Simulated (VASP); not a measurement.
**Mg2Ge in VASP 6.6.1, single-point calculation**

INCAR

```
ENCUT = 520
IBRION = -1
GGA = PE
IVDW = 12
PREC = Accurate
LCHARG = .FALSE.
EDIFF = 1E-7
LWAVE = .FALSE.
LASPH = .TRUE.
SIGMA = 0.02
ISIF = 2
NELM = 66
NBANDS = 16
NSW = 0
LREAL = Auto
ISMEAR = -1
```

KPOINTS

```
KPOINTS created by Atomic Simulation Environment
0
Gamma
8 8 8
0 0 0
```

POSCAR

```
Ge Mg
 1.0000000000000000
     0.0000000000000000    3.1353547187999999    3.2000271589999998
     3.1353547187999999    0.0000000000000000    3.2000271589999998
     3.1353547187999999    3.1353547187999999    0.0000000000000000
 Ge  Mg
   1   2
Cartesian
  0.0000000000000000  0.0000000000000000  0.0000000000000000
  1.5676773594000000  1.5676773594000000  1.6000135794999994
  4.7030320781999997  4.7030320781999997  4.8000407384999990
```

The recommended PBE PAW datasets give the neutral cell 18 valence electrons.

Command

```
mpirun -np 1 vasp_std
```

OSZICAR

```
N       E                     dE             d eps       ncg     rms          rms(c)
DAV:   1     0.861262925065E+02    0.86126E+02   -0.88485E+03  2000   0.190E+03
DAV:   2     0.258534044981E+01   -0.83541E+02   -0.79958E+02  2064   0.414E+02
DAV:   3    -0.848973981636E+01   -0.11075E+02   -0.11026E+02  2392   0.889E+01
DAV:   4    -0.879966500118E+01   -0.30993E+00   -0.30989E+00  2312   0.152E+01
DAV:   5    -0.880609815423E+01   -0.64332E-02   -0.64331E-02  2432   0.247E+00    0.331E+00
DAV:   6    -0.841072446742E+01    0.39537E+00   -0.43279E-01  2384   0.351E+00    0.174E+00
DAV:   7    -0.832768414603E+01    0.83040E-01   -0.24858E-01  2312   0.308E+00    0.538E-01
DAV:   8    -0.832867129889E+01   -0.98715E-03   -0.19613E-02  2464   0.200E+00    0.127E-01
DAV:   9    -0.832853048685E+01    0.14081E-03   -0.15758E-03  2504   0.647E-01    0.317E-02
DAV:  10    -0.832854361013E+01   -0.13123E-04   -0.11288E-04  2192   0.680E-02    0.113E-02
DAV:  11    -0.832854890970E+01   -0.52996E-05   -0.16813E-05  2096   0.377E-02    0.535E-03
DAV:  12    -0.832854898981E+01   -0.80106E-07   -0.27649E-06  2608   0.170E-02    0.103E-03
DAV:  13    -0.832854892695E+01    0.62857E-07   -0.19845E-07  2136   0.277E-03
   1 F= -.92548552E+01 E0= -.92547728E+01  d E =-.164780E-03
```

Standard output (part)

```
POSCAR found type information on POSCAR GeMg
 POSCAR found :  2 types and       3 ions
|     You have a (more or less) 'small supercell' and for smaller cells       |
|     it is recommended to use the reciprocal-space projection scheme!        |
|     The real-space optimization is not efficient for small cells and it     |
|     is also less accurate ...                                               |
|     Therefore, set LREAL=.FALSE. in the INCAR file.                         |
 LDA part: xc-table for (Slater+PW92), standard interpolation
 POSCAR, INCAR and KPOINTS ok, starting setup
 WAVECAR not read
 entering main loop
```

From OUTCAR

```
k-points           NKPTS =     59   k-points in BZ     NKDIM =     59   number of bands    NBANDS=     16

   NELECT =      18.0000    total number of electrons

   dimension x,y,z NGX =    36 NGY =   36 NGZ =   36
   dimension x,y,z NGXF=    72 NGYF=   72 NGZF=   72

  energy-cutoff  :      520.00
  volume of cell :       62.92
      direct lattice vectors                 reciprocal lattice vectors
     0.000000000  3.135354719  3.200027159    -0.159471589  0.159471589  0.156248674
     3.135354719  0.000000000  3.200027159     0.159471589 -0.159471589  0.156248674
     3.135354719  3.135354719  0.000000000     0.159471589  0.159471589 -0.156248674

 k-points in reciprocal lattice and weights: KPOINTS created by Atomic Simulation Env
   0.00000000  0.00000000  0.00000000       0.002
   0.12500000 -0.00000000  0.00000000       0.016
   0.25000000 -0.00000000  0.00000000       0.016
   0.37500000 -0.00000000  0.00000000       0.016
   0.50000000 -0.00000000  0.00000000       0.008
   0.12500000  0.12500000  0.00000000       0.004
   0.25000000  0.12500000  0.00000000       0.016
   0.37500000  0.12500000  0.00000000       0.016
   ...

 E-fermi :   3.7894

 k-point     1 :       0.0000    0.0000    0.0000
  band No.  band energies     occupation
      1     -19.9520      2.00000
      2     -19.9520      2.00000
      3     -19.9484      2.00000
      4     -19.9334      2.00000
      5     -19.9290      2.00000
      6      -6.1616      2.00000
      7       3.6654      1.99595
      8       3.7617      1.60027
      9       3.7617      1.60022
     10       4.9553      0.00000
     11       6.5839      0.00000
     12       6.5839      0.00000
     13       6.7041      0.00000
     14       9.7585      0.00000
     15      10.0352      0.00000
     16      10.1896      0.00000

 k-point     2 :       0.1250   -0.0000    0.0000
  band No.  band energies     occupation
      1     -19.9519      2.00000
      2     -19.9518      2.00000
      3     -19.9482      2.00000
      4     -19.9333      2.00000
      5     -19.9290      2.00000
      6      -6.0273      2.00000
      7       2.3862      2.00000
      8       3.5311      2.00000
      9       3.6094      1.99975
     10       5.5227      0.00000
     11       6.8731      0.00000
     12       6.9198      0.00000
     13       7.1665      0.00000
     14       8.9824      0.00000
     15       9.2088      0.00000
     16      10.4089      0.00000

 k-point     3 :       0.2500   -0.0000    0.0000
  band No.  band energies     occupation
      1     -19.9518      2.00000
      2     -19.9514      2.00000
      3     -19.9478      2.00000
      4     -19.9332      2.00000
      5     -19.9289      2.00000
      6      -5.6505      2.00000
      7       0.6874      2.00000
      8       3.2228      2.00000
      9       3.3324      2.00000
     10       5.2645      0.00000
     11       7.0148      0.00000
     12       7.0877      0.00000
     13       8.6673      0.00000
     14       9.0770      0.00000
     15       9.0827      0.00000
     16       9.8294      0.00000

 ...

  Total       0.29452     0.29452    -0.45437     0.00000    -0.00000    -0.00000
  in kB       7.50017     7.50017   -11.57082     0.00000    -0.00000    -0.00000
  external pressure =        1.14 kB  Pullay stress =        0.00 kB

 POSITION                                       TOTAL-FORCE (eV/Angst)
 -----------------------------------------------------------------------------------
      0.00000      0.00000      0.00000        -0.000000      0.000000      0.000000
      1.56768      1.56768      1.60001         0.000000      0.000000      0.000000
      4.70303      4.70303      4.80004        -0.000000     -0.000000     -0.000000
 -----------------------------------------------------------------------------------
    total drift:                               -0.000000      0.000000      0.000000

  FREE ENERGIE OF THE ION-ELECTRON SYSTEM (eV)
  ---------------------------------------------------
  free  energy   TOTEN  =        -9.2548551803 eV

  energy  without entropy=       -9.2546904008  energy(sigma->0) =       -9.25477279
```

It converged. Results: gap between bands v and c on the k mesh 0.06 eV; least direct gap on the k mesh 1.19 eV; pressure 0.1 GPa. Band v is the last that the valence electrons fill when counted band by band, and c is the next.

On sound settings PBE gives a gap of 0.06 eV on its mesh and a pressure of 2.6 GPa for the intended cell.

The run took about 84 s on one core of a shared host (Intel Xeon Platinum 8488C) and held 0.22 GiB at most.
